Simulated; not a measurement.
# Band table of TePb (zincblende type)

```yaml
crystal:
  lattice:
    - [0.00000, 3.64080, 3.64080]
    - [3.64080, 0.00000, 3.64080]
    - [3.64080, 3.64080, 0.00000]
  atoms:
    - { symbol: Pb, position: [0.00000, 0.00000, 0.00000] }
    - { symbol: Te, position: [0.25000, 0.25000, 0.25000] }
```

The cell comes from a relaxation on PAW files under the same functional, begun from a prototype that needn't be the stable phase.

Level of theory: DFT with r²SCAN, scalar-relativistic, in the program; a Γ-centred 12×12×12 k mesh, Fermi–Dirac smearing of 0.05 eV, no spin polarisation. LAPW: all electrons, basis error target 1 meV/atom.

Spin–orbit coupling is left out, which matters for the heavy atoms.

Path points, in fractions of the reciprocal vectors: Γ (0.000, 0.000, 0.000), X (-0.500, -0.500, 0.000), U (-0.375, -0.375, 0.250), K (-0.375, 0.000, 0.375), L (0.000, 0.000, 0.500), W (-0.500, -0.250, 0.250). The distance column jumps between branches of the path. Levels in eV from the valence-band top; bands 21 to 34, counted from the lowest band of the run. The gap is 0.75 eV, the pressure 0.04 GPa.

```
# k(1/Å) point b21 b22 b23 b24 b25 b26 b27 b28 b29 b30 b31 b32 b33 b34
0.000 Γ -17.62 -17.62 -17.62 -17.59 -17.59 -11.84 -6.28 -1.57 -1.57 -1.57 1.71 1.71 1.71 4.27
0.123 - -17.62 -17.62 -17.62 -17.59 -17.59 -11.80 -6.40 -1.66 -1.66 -1.47 1.58 1.86 1.86 4.54
0.247 - -17.62 -17.62 -17.62 -17.59 -17.59 -11.69 -6.73 -1.90 -1.90 -1.21 1.31 2.26 2.26 5.22
0.370 - -17.63 -17.61 -17.61 -17.59 -17.59 -11.51 -7.17 -2.18 -2.18 -0.94 1.08 2.81 2.81 5.49
0.493 - -17.63 -17.61 -17.61 -17.59 -17.59 -11.28 -7.66 -2.44 -2.44 -0.74 0.93 3.43 3.43 5.23
0.616 - -17.63 -17.61 -17.61 -17.59 -17.59 -11.02 -8.12 -2.65 -2.65 -0.66 0.84 4.03 4.03 5.33
0.740 - -17.64 -17.61 -17.61 -17.59 -17.59 -10.79 -8.48 -2.78 -2.78 -0.63 0.78 4.52 4.52 5.69
0.863 X -17.64 -17.61 -17.61 -17.59 -17.59 -10.69 -8.62 -2.82 -2.82 -0.63 0.75 4.72 4.72 5.98
0.906 - -17.64 -17.61 -17.61 -17.59 -17.59 -10.69 -8.62 -2.84 -2.82 -0.61 0.77 4.68 4.70 5.98
0.950 - -17.64 -17.61 -17.61 -17.59 -17.59 -10.69 -8.62 -2.89 -2.81 -0.57 0.83 4.59 4.64 5.97
0.994 - -17.64 -17.61 -17.61 -17.59 -17.59 -10.69 -8.61 -2.95 -2.79 -0.52 0.94 4.45 4.55 5.92
1.037 - -17.64 -17.61 -17.61 -17.59 -17.59 -10.70 -8.61 -3.03 -2.76 -0.47 1.10 4.30 4.43 5.82
1.081 - -17.64 -17.61 -17.61 -17.59 -17.59 -10.70 -8.60 -3.10 -2.72 -0.43 1.29 4.15 4.29 5.69
1.124 - -17.63 -17.61 -17.61 -17.59 -17.59 -10.71 -8.58 -3.17 -2.68 -0.41 1.51 3.99 4.14 5.56
1.168 U -17.63 -17.61 -17.61 -17.59 -17.59 -10.73 -8.56 -3.22 -2.62 -0.41 1.74 3.85 3.97 5.46
1.696 K -17.63 -17.61 -17.61 -17.59 -17.59 -10.73 -8.56 -3.22 -2.62 -0.41 1.74 3.85 3.97 5.46
1.827 - -17.63 -17.61 -17.61 -17.59 -17.59 -10.84 -8.41 -3.26 -2.44 -0.51 2.33 3.44 3.44 5.50
1.958 - -17.63 -17.61 -17.61 -17.59 -17.59 -11.02 -8.12 -3.11 -2.22 -0.72 2.50 2.93 3.10 6.17
2.089 - -17.63 -17.61 -17.61 -17.59 -17.59 -11.25 -7.72 -2.81 -2.01 -0.98 2.25 2.50 2.97 6.29
2.219 - -17.62 -17.61 -17.61 -17.59 -17.59 -11.48 -7.24 -2.41 -1.82 -1.23 1.92 2.15 2.74 6.09
2.350 - -17.62 -17.62 -17.62 -17.59 -17.59 -11.67 -6.78 -1.99 -1.68 -1.42 1.73 1.90 2.30 5.29
2.481 - -17.62 -17.62 -17.62 -17.59 -17.59 -11.79 -6.42 -1.68 -1.60 -1.53 1.69 1.76 1.88 4.57
2.612 Γ -17.62 -17.62 -17.62 -17.59 -17.59 -11.84 -6.28 -1.57 -1.57 -1.57 1.71 1.71 1.71 4.27
2.718 - -17.62 -17.62 -17.62 -17.59 -17.59 -11.81 -6.37 -1.60 -1.60 -1.57 1.72 1.77 1.77 4.48
2.825 - -17.62 -17.62 -17.62 -17.59 -17.59 -11.73 -6.63 -1.70 -1.70 -1.58 1.83 1.92 1.92 4.99
2.932 - -17.62 -17.62 -17.62 -17.59 -17.59 -11.60 -6.98 -1.82 -1.82 -1.65 2.12 2.12 2.12 5.54
3.039 - -17.62 -17.61 -17.61 -17.59 -17.59 -11.43 -7.37 -1.94 -1.94 -1.76 2.31 2.31 2.61 5.85
3.145 - -17.63 -17.61 -17.61 -17.59 -17.59 -11.26 -7.72 -2.04 -2.04 -1.86 2.45 2.45 3.21 5.91
3.252 - -17.63 -17.61 -17.61 -17.59 -17.59 -11.13 -7.98 -2.11 -2.11 -1.94 2.52 2.52 3.76 5.95
3.359 L -17.63 -17.61 -17.61 -17.59 -17.59 -11.08 -8.07 -2.13 -2.13 -1.97 2.55 2.55 4.01 6.02
3.446 - -17.63 -17.61 -17.61 -17.59 -17.59 -11.06 -8.09 -2.44 -2.16 -1.62 2.50 2.61 3.95 6.15
3.533 - -17.63 -17.61 -17.61 -17.59 -17.59 -11.02 -8.16 -2.76 -2.24 -1.21 2.41 2.79 3.81 6.38
3.620 - -17.63 -17.61 -17.61 -17.59 -17.59 -10.95 -8.25 -2.99 -2.36 -0.83 2.31 2.99 3.69 6.06
3.708 - -17.63 -17.61 -17.61 -17.59 -17.59 -10.86 -8.37 -3.13 -2.53 -0.50 2.24 3.03 3.78 5.76
3.795 - -17.63 -17.61 -17.61 -17.59 -17.59 -10.78 -8.49 -3.18 -2.71 -0.24 2.20 2.92 3.94 5.71
3.882 - -17.63 -17.61 -17.61 -17.59 -17.59 -10.71 -8.58 -3.15 -2.88 -0.06 2.16 2.86 3.96 5.92
3.969 W -17.63 -17.61 -17.61 -17.59 -17.59 -10.69 -8.61 -3.08 -3.00 0.00 2.14 2.85 3.94 6.08
4.031 - -17.63 -17.61 -17.61 -17.59 -17.59 -10.69 -8.61 -3.07 -2.99 -0.03 1.96 3.04 3.98 6.08
4.092 - -17.63 -17.61 -17.61 -17.59 -17.59 -10.69 -8.61 -3.04 -2.97 -0.12 1.66 3.40 4.09 6.06
4.154 - -17.64 -17.61 -17.61 -17.59 -17.59 -10.69 -8.61 -2.99 -2.94 -0.25 1.36 3.79 4.24 6.05
4.216 - -17.64 -17.61 -17.61 -17.59 -17.59 -10.69 -8.61 -2.93 -2.90 -0.39 1.11 4.15 4.41 6.03
4.277 - -17.64 -17.61 -17.61 -17.59 -17.59 -10.69 -8.62 -2.88 -2.86 -0.51 0.91 4.45 4.57 6.00
4.339 - -17.64 -17.61 -17.61 -17.59 -17.59 -10.69 -8.62 -2.84 -2.83 -0.59 0.79 4.65 4.68 5.98
4.400 X -17.64 -17.61 -17.61 -17.59 -17.59 -10.69 -8.62 -2.82 -2.82 -0.63 0.75 4.72 4.72 5.98
```

Time and hardware: the run behind this (2 atoms in its input) took 68 s of wall time on one thread of Intel Xeon at 2.7 GHz, with a peak memory of 0.54 GiB. Launch command: `dft run input.yaml --threads 1 --pin off --max-ram 2048MiB --backend cpu --events-out ev --progress --plain --runs-dir out`. The host was shared with other jobs. The program was a development build.
